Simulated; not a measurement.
TaPbS2, settings compared

Launch command:

```bash
dft run input.yaml --threads 1 --pin off --max-ram 2560MiB --backend cpu --events-out ev --progress --plain --runs-dir out
```

The input file (plane waves):

```yaml
crystal:
  lattice:
    - [3.298965, 0.0, 0.0]
    - [-1.649482, 2.85699, 0.0]
    - [0.0, 0.0, 8.966662]
  atoms:
    - { symbol: Ta, position: [0.3333, 0.6667, 0.5] }
    - { symbol: S, position: [0.0, 0.0, 0.31] }
    - { symbol: S, position: [0.0, 0.0, 0.69] }
    - { symbol: Pb, position: [0.0, 0.0, 0.0] }
  symmetry: { tolerance: 0.0003 }
kpoints:
  mp_grid: { grid: [6, 6, 2], shift: [0, 0, 0] }
magnetization:
  spin_polarized: false
scf:
  occupations: { method: fermi_dirac }
hamiltonian:
  pseudopotentials: { kind: paw }
  xc: r2scan
basis:
  ecutwfc: 500
output:
  forces: true
  stress: true
  eigenvalues: true
```

Origin of the cell: a known structure type with other elements, at an estimated volume, so it need not be a known compound.

The smearing width isn't typed, so it takes its default of 0.1 eV.

Output of this run (shortened):

```
SCF iter   1: F=—  HF=-23680.443720 eV  Δρ=6.88e-3  dr2=5.50e-2  dr2_τ=3.15e-2
SCF iter   2: F=—  HF=-23680.506556 eV  Δρ=4.19e-3  dr2=2.99e-2  dr2_τ=1.57e-3
SCF iter   3: F=—  HF=-23680.506381 eV  Δρ=2.70e-3  dr2=4.50e-3  dr2_τ=1.80e-4
SCF iter   4: F=—  HF=-23680.507789 eV  Δρ=5.74e-4  dr2=1.19e-3  dr2_τ=1.17e-4
SCF iter   5: F=—  HF=-23680.507778 eV  Δρ=1.99e-4  dr2=3.58e-5  dr2_τ=7.38e-7
SCF iter   6: F=—  HF=-23680.507803 eV  Δρ=4.04e-5  dr2=1.92e-6  dr2_τ=6.86e-8
SCF iter   7: F=—  HF=-23680.507804 eV  Δρ=1.19e-5  dr2=2.03e-7  dr2_τ=4.35e-9
SCF iter   8: F=-23680.507805 eV  HF=-23680.507805 eV  Δρ=3.79e-6  dr2=1.99e-8  dr2_τ=7.14e-10
SCF 1 converged in 8 iterations: F = -23680.507805 eV  dr2 = 1.99e-8
SCF converged after 8 iterations
Free energy (F): -23680.507805 eV
Harris-Foulkes:  -23680.507805 eV  (|F-HF|=9.40e-9)
Internal energy: -23680.454755 eV  (E = F + TS)
E sigma→0 (E₀):  -23680.481280 eV
Entropy (-TS):   -0.053050 eV (-13.263 meV/atom)
Fermi energy:    11.024199 eV
--- Per-component energies (eV) ---
  E_band       = -223.756439
  E_kinetic    = 868.959610
  E_local      = -2183.211628  (includes V_loc(G=0)·N_el)
  E_nonlocal   = 420.774558
  E_hartree    = 834.919860
  E_xc         = -596.763073
  E_vxc        = -556.601805  (∫ρ·V_xc dr)
  E_paw        = -20075.411274  (= ΣΔE_a)
  E_vpaw       = -473.878856  (= ΣTr[D̂ρ^β])
  E_aug_tail   = 0.000102  (compensation charges beyond the density's cutoff)
  E_vtau       = 30.361477  (kinetic-family band-sum trace: ∫τ·v_τ [+ j·A + Jᵃ·Aᵃ] dr)
  E_ewald      = -2949.712599
  E_core_change = -0.010311  (= ΣΔE_core)
  E_smearing   = -0.053050  (= −TS)
  Σ components = -23680.507805   (vs F -23680.507805, Δ=0.00e0)
--- Forces (eV/Å), atoms counted from 1 ---
  atom   1  Ta     0.000000    -0.000000     0.000000
  atom   2  S      0.000000    -0.000000     2.458145
  atom   3  S      0.000000    -0.000000    -2.458145
  atom   4  Pb    -0.000000     0.000000     0.000000
  max |Σ_I F_I| component: 5.32e-17 eV/Å
--- Stress (GPa, compression-positive) ---
        0.030368       0.000000       0.000000
        0.000000       0.030368       0.000000
        0.000000       0.000000      -6.785338
  P = ⅓ Tr σ = -2.2415 GPa (-22.415 kbar)
```

The same input was run again with these changes:

1. `scf.occupations.method` fermi_dirac → tetrahedron_uncorrected; `hamiltonian.hubbard` default → { sites: [{ species: Ta, l: d, u_eff: 1.0 }], double_counting: fll }
2. `hamiltonian.hubbard` default → { sites: [{ species: Ta, l: d, u_eff: 4.0 }], double_counting: fll }; `basis.ecutwfc` 500 → "550 eV"
3. `basis.ecutrho_ratio` default → 8; `scf.occupations.method` fermi_dirac → tetrahedron
4. `scf.occupations.method` fermi_dirac → gaussian; `scf.occupations.width` default → 0.3; `magnetization` { spin_polarized: false } → { spin_polarized: true } (starts: random); typed moments: Ta1 1, S2 2, S3 2, Pb4 1

```tsv
run	end	SCF iterations	P (GPa)	max force component (eV/Å)	moment (μB)	ΔE(σ→0) (meV/atom)
base	converged	8	-2.24	2.458	–	0
1	converged	10	-1.97	2.323	–	–
2	converged	11	-0.96	2.243	–	–
3	converged	8	-2.54	2.390	–	-12.58
4	converged	20	-2.22	2.459	0.00	-0.99
```

Energies are compared only where functional, datasets, charge and starting cell are the same.

Caveats of the base run: no moments, though an odd count or open d shells may carry them; no spin-orbit coupling, though heavy elements are present; the k mesh is coarse if the cell is a metal.

Run 3: forces and stress under tetrahedra may miss the slope of the energy.
Run 4: a starting moment was lost; wide smearing.

The base run ran for 10 s on 1 thread of Intel(R) Xeon(R) Platinum 8375C CPU @ 2.90GHz (Ice Lake), with other jobs on the host, peak memory 0.56 GiB, from the program's own first density.
